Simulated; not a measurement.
Structure search for Zr₃Si₂F

Theory: DFT PBE, scalar-relativistic, plane waves, PAW. Settings: cutoff 420 eV, Γ-centred meshes spaced at most about 0.3 Å⁻¹, and about 0.25 Å⁻¹ or finer for metals (2π included), Gaussian smearing. No spin polarisation.

The zero of energy is the elements' standard structures at the same level (F₂ as a molecule); no fitted shifts are applied.

All energies are static (0 K, no zero-point motion). Only the structures computed here compete, so a lower one can exist. A magnetic state wasn't ruled out in cells without spin, among them R-3m, P-4m2, P6/mmm at 23.7 Å³/atom, P6/mmm at 27.4 Å³/atom.

Invented guesses were relaxed alike, and ends that match in structure were merged. ΔE counts from the first row. Coordination counts Si or Zr atoms around F (for each partner element, those within 1.25 times its shortest distance or 1.15 times the sum of covalent radii, where it is the nearest in units of that sum or under 1.3; the shortest distance is added where it is long for a bond). The ends were matched against large subsets of the Crystallography Open Database and the Materials Project, so a missing match doesn't prove that a structure is unreported.

```json
{"#": "1", "reached from": "Er2Al3Ga type (R-3m)", "type and space group": "R-3m (No. 166)", "atoms": "6", "Å³/atom": "17.1", "coordination": "F 6", "ΔE (meV/atom)": "0", "gap on mesh (eV)": "0.00", "in databases": "no match"}
{"#": "2", "reached from": "CsLi2I3 type (P-4m2)", "type and space group": "P-4m2 (No. 115)", "atoms": "6", "Å³/atom": "18.2", "coordination": "F 8 from 2.8 Å", "ΔE (meV/atom)": "418", "gap on mesh (eV)": "0.00", "in databases": "no match"}
{"#": "3", "reached from": "LaGa2Rh3 type (P6/mmm)", "type and space group": "P6/mmm (No. 191)", "atoms": "6", "Å³/atom": "23.7", "coordination": "F 12 from 3.8 Å", "ΔE (meV/atom)": "523", "gap on mesh (eV)": "0.00", "in databases": "no match"}
{"#": "4", "reached from": "random cell", "type and space group": "P6/mmm (No. 191)", "atoms": "6", "Å³/atom": "27.4", "coordination": "F 8", "ΔE (meV/atom)": "1481", "gap on mesh (eV)": "0.00", "in databases": "no match"}
```

The lowest: Space group R-3m (No. 166), trigonal, a = 5.985 Å, c = 9.903 Å. Zr has 2 F at 2.39 Å, 2 Si at 2.77 Å and 4 Zr at 2.99 Å; around Si lie 1 Si at 2.28 Å and 3 Zr at 2.77 Å; F is surrounded by 6 Zr at 2.39 Å. Its energy over the elements is −0.78 eV/atom. Whether it is stable depends on the other phases of the system, which aren't compared here. An observed structure of this formula, if there is one, may be missing.

```cif
data_structure
_symmetry_space_group_name_H-M 'R-3m:H'
_symmetry_Int_Tables_number 166
_cell_length_a 5.9852
_cell_length_b 5.9852
_cell_length_c 9.9026
_cell_angle_alpha 90.000
_cell_angle_beta 90.000
_cell_angle_gamma 120.000
_cell_volume 307.21
loop_
_atom_site_label
_atom_site_type_symbol
_atom_site_symmetry_multiplicity
_atom_site_Wyckoff_symbol
_atom_site_fract_x
_atom_site_fract_y
_atom_site_fract_z
_atom_site_occupancy
Zr1 Zr 9 e 0.50000 0.50000 0.00000 1
Si1 Si 6 c 0.33333 0.66667 0.78158 1
F1 F 3 b 0.33333 0.66667 0.16667 1
```

The second: Space group P-4m2 (No. 115), tetragonal, a = 2.859 Å, c = 13.395 Å. Zr on a site of symmetry 2mm is surrounded by 2 Si at 2.74 Å, 4 F at 2.80 Å and 4 Zr at 2.86 Å; Zr on a site of symmetry -4m2 has 4 Si at 2.82 Å and 4 Zr at 2.86 Å; Si has 4 Zr at 2.74–2.82 Å and 4 Si at 2.86 Å; around F lie 8 Zr at 2.80 Å and 4 F at 2.86 Å. Counting Si or Zr atoms around F, the first has F 6 and the second has F 8 from 2.8 Å. The first holds Si–Si pairs (shortest 2.28 Å); in the second the shortest Si–Si distance is 2.86 Å, near bonding range too. Cells relaxed within their symmetry can be saddle points. Some types were kept out of the candidates beforehand, so the set may lack a known form.
